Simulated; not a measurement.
# Notes on Na₂S

```
CELL_PARAMETERS angstrom
0.00000 3.22242 3.22242
3.22242 0.00000 3.22242
3.22242 3.22242 0.00000
ATOMIC_POSITIONS crystal
Na 0.25000 0.25000 0.25000
Na 0.75000 0.75000 0.75000
S 0.00000 0.00000 0.00000
```

The numbers come from plane-wave PAW DFT: PBE, no spin polarisation, 420 eV, 7×7×7 Γ-centred k points, fermi-dirac occupations (width 0.0586 eV). Nothing was relaxed.

Task: What does the stress say?

Result: The pressure is 1.8 GPa (compression positive), so with the atoms held at these fractions the cell would first expand.

Task: Describe some of the short contacts.

Result: Na–S at 2.79 Å: least valence density 0.11 e/Å³ and ELF 0.04 there, a closed-shell (ionic or weak) contact. Na–Na at 3.22 Å: least valence density 0.03 e/Å³ and ELF 0.02 there, so no covalent bond. These are pseudo-fields; inside the PAW spheres they differ from the all-electron ones.

Task: Give the Bader charges.

Result: Bader charges in e: Na +0.80, S -1.61. In the mean Na gives up most and S takes most.

Task: What is the formation energy?

Result: -1.08 eV an atom against the elements' usual phases (free molecules for gases, crystals otherwise, with no correction for O₂ or N₂), so it is bound against them; other compounds may still compete. Relaxing would lower it.

Task: Metal or insulator? Give the gap.

Result: The gap is 2.64 eV, direct at the points sampled.

Origin: a known structure type with other elements, at an estimated volume, so it need not be a known compound.

Cost: the run behind this (3 atoms in its input) took 18 s (wall time) on one thread (processor not recorded). The program was a development build.
